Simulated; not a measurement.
**GdCu₂Si₂: single run**

Run with:

```bash
dft run input.yaml --threads 1 --pin off --max-ram 2560MiB --backend cpu --events-out ev --progress --plain --runs-dir out
```

The input file (plane waves):

```yaml
crystal:
  lattice:
    - [-0.10441, 3.996441, -0.021746]
    - [3.975016, -0.10441, -0.036382]
    - [1.981652, 1.973719, -5.066183]
  atoms:
    - { symbol: Cu, position: [0.754002, 0.239104, 0.523295] }
    - { symbol: Cu, position: [0.254545, 0.75919, 0.504446] }
    - { symbol: Si, position: [0.38999, 0.398702, 0.248698] }
    - { symbol: Si, position: [0.628599, 0.652785, 0.721251] }
    - { symbol: Gd, position: [0.01465, 0.998196, 0.981365], spin: 7.0 }
kpoints:
  mp_grid: { grid: [5, 5, 4], shift: [0.5, 0.5, 0.5] }
magnetization:
  spin_polarized: true
scf:
  occupations: { method: fermi_dirac }
hamiltonian:
  pseudopotentials: { kind: paw }
  xc: pbe
  hubbard:
    projectors: all-electron-ortho-atomic
    sites:
      - { species: Cu, l: d, u_eff: 5.35 }
      - { species: Gd, l: f, u_eff: 5.7 }
basis:
  ecutwfc: 420
output:
  forces: true
  stress: true
  eigenvalues: true
```

Origin of the cell: a strained cell with displaced atoms, so it need not be a known compound.

The smearing width isn't typed, so it takes its default of 0.1 eV.

Output (shortened):

```
Cu: projections on atomic orbitals take those of the free atom [Ne] 3s2 3p6 3d10 4s1, of charge +0.00 (hamiltonian.pseudopotentials.projection_atoms); the dataset's partial waves leave at mos […]
Si: projections on atomic orbitals take those of the free atom [Ne] 3s2 3p2, of charge +0.00 (hamiltonian.pseudopotentials.projection_atoms); the dataset's partial waves leave at most 6.1e-8 […]
Gd: projections on atomic orbitals take those of the free atom [Kr 4d10] 4f7 5s2 5p6 5d1 6s2, of charge +0.00 (hamiltonian.pseudopotentials.projection_atoms); the dataset's partial waves leav […]
Pseudopotentials: kind: paw
Pseudopotential: Cu, paw, valence charge 19, recommended cutoff 420 eV (normal), Cu.paw
Pseudopotential: Si, paw, valence charge 4, recommended cutoff 420 eV (normal), Si.paw
Pseudopotential: Gd, paw, valence charge 18, recommended cutoff 420 eV (normal), Gd.paw
Functional definition: PBE
  exchange = pbe_x(kappa = kappa, mu = beta*pi^2/3)
  correlation = pbe_c(beta = beta)
Crystal: 5 atoms, lattice volume = 79.955 Å³
Basis set: ecut = 420 eV, 1577 PW (Γ), exchange–correlation on 54×54×80 points (8 copies of the dense FFT grid, shifted against one another)
[… 12 lines left out …]
Initial density: superposition of atomic densities (chi_scale 0.1, normalization cell, long waves kept (reshape's long-wave potential 0.00 eV rms))
Starting moments: Σ|m| = 7 μB on 1 of 5 sites
Functional: x = pbe(κ = 0.804, μ = 0.219515), c = pbe(β = 0.066725)
SCF iter   1: F=—  HF=-23863.610643 eV  Δρ=1.78e-1  dr2=8.38e1  dr2_m=1.84e-1  M=7.038 μB ∫|m|=7.202 μB
SCF iter   2: F=—  HF=-23856.410011 eV  Δρ=4.53e-2  dr2=2.04e0  dr2_m=1.86e-1  M=7.049 μB ∫|m|=7.196 μB  defer=40
SCF iter   3: F=—  HF=-23854.924043 eV  Δρ=2.56e-2  dr2=1.66e0  dr2_m=1.38e-1  M=7.059 μB ∫|m|=7.227 μB  defer=104
SCF iter   4: F=—  HF=-23854.844402 eV  Δρ=1.29e-2  dr2=4.10e-1  dr2_m=3.62e-2  M=7.105 μB ∫|m|=7.277 μB  defer=99
SCF iter   5: F=—  HF=-23854.984178 eV  Δρ=8.59e-3  dr2=1.44e-1  dr2_m=1.26e-3  M=7.121 μB ∫|m|=7.286 μB  defer=99
SCF iter   6: F=—  HF=-23854.967564 eV  Δρ=5.51e-3  dr2=6.43e-2  dr2_m=1.10e-5  M=7.123 μB ∫|m|=7.289 μB  defer=190
SCF iter   7: F=—  HF=-23854.959864 eV  Δρ=3.16e-3  dr2=2.11e-2  dr2_m=1.18e-4  M=7.124 μB ∫|m|=7.291 μB  defer=194
SCF iter   8: F=—  HF=-23854.955971 eV  Δρ=9.74e-4  dr2=2.99e-3  dr2_m=2.77e-5  M=7.124 μB ∫|m|=7.292 μB  defer=199
SCF iter   9: F=—  HF=-23854.955439 eV  Δρ=2.47e-4  dr2=1.32e-4  dr2_m=4.56e-6  M=7.125 μB ∫|m|=7.293 μB  defer=199
SCF iter  10: F=—  HF=-23854.955480 eV  Δρ=1.16e-4  dr2=3.99e-5  dr2_m=2.26e-6  M=7.125 μB ∫|m|=7.293 μB  defer=199
SCF iter  11: F=—  HF=-23854.955483 eV  Δρ=2.52e-5  dr2=2.24e-6  dr2_m=1.21e-7  M=7.125 μB ∫|m|=7.293 μB  defer=199
SCF iter  12: F=—  HF=-23854.955483 eV  Δρ=1.29e-5  dr2=4.24e-7  dr2_m=1.03e-10  M=7.125 μB ∫|m|=7.293 μB  defer=199
SCF iter  13: F=—  HF=-23854.955483 eV  Δρ=9.98e-6  dr2=2.16e-7  dr2_m=2.39e-11  M=7.125 μB ∫|m|=7.293 μB  defer=199
SCF iter  14: F=-23854.955483 eV  HF=-23854.955483 eV  Δρ=1.37e-6  dr2=6.47e-9  dr2_m=1.42e-11  M=7.125 μB ∫|m|=7.293 μB
SCF 1 converged in 14 iterations: F = -23854.955483 eV  dr2 = 6.47e-9
SCF converged after 14 iterations
Magnetization: 7.1246 μB (35.5623 up, 28.4377 down)
Absolute magnetization: 7.2986 μB (∫|ρ↑−ρ↓|, with the PAW one-centre terms)
Spin contamination: 0.0528 ħ² per cell (⟨S²⟩ above its minimum at these occupations)
Per-site moments (μB) at R_I (Å): [(-0.005628, 0.891145), (-0.006268, 0.918389), (-0.019356, 0.969892), (-0.016755, 0.891145), (7.059856, 1.207590)]
Free energy (F): -23854.955483 eV
Harris-Foulkes:  -23854.955483 eV  (|F-HF|=2.34e-9)
Internal energy: -23854.906642 eV  (E = F + TS)
E sigma→0 (E₀):  -23854.931063 eV
Entropy (-TS):   -0.048840 eV (-9.768 meV/atom)
Fermi energy:    13.802061 eV
--- Per-component energies (eV) ---
  E_band       = -847.354186
  E_kinetic    = 1092.780421
  E_local      = -12737.975251  (includes V_loc(G=0)·N_el)
  E_nonlocal   = 1118.728205
  E_hartree    = 5673.693694
  E_xc         = -528.201880
  E_vxc        = -584.859794  (∫ρ·V_xc dr)
  E_hubbard    = 1.316443  (on-site DFT+U / exact-exchange correction)
  E_vhub       = -69.595831  (the Hubbard potential's part of the band-sum identity)
  E_paw        = -10800.652924  (= ΣΔE_a)
  E_vpaw       = -1013.817607  (= ΣTr[D̂ρ^β])
  E_aug_tail   = 0.000586  (compensation charges beyond the density's cutoff)
  E_ewald      = -7674.595938
  E_smearing   = -0.048840  (= −TS)
  Σ components = -23854.955483   (vs F -23854.955483, Δ=0.00e0)
--- Forces (eV/Å), atoms counted from 1 ---
  atom   1  Cu     0.842068     0.003112     1.449717
  atom   2  Cu     0.071245    -0.570849     0.789344
  atom   3  Si    -0.463330    -0.156272     1.293103
  atom   4  Si    -0.992664     0.607817    -2.873334
  atom   5  Gd     0.542680     0.116189    -0.658799
  max |Σ_I F_I| component: 3.14e-5 eV/Å
--- Stress (GPa, compression-positive) ---
       10.016977       2.647723       2.818224
        2.647723       6.453094       0.711346
        2.818224       0.711346       1.414549
  P = ⅓ Tr σ = 5.9615 GPa (59.615 kbar)
Occupation matrices written to <dir>
```

Caveats: no spin-orbit coupling, though heavy elements are present; one start, so the magnetic state may not be the lowest; the k mesh is coarse if the cell is a metal.

The run took 67 s of wall time on 1 CPU thread(s) of a shared host, from the program's own first density.
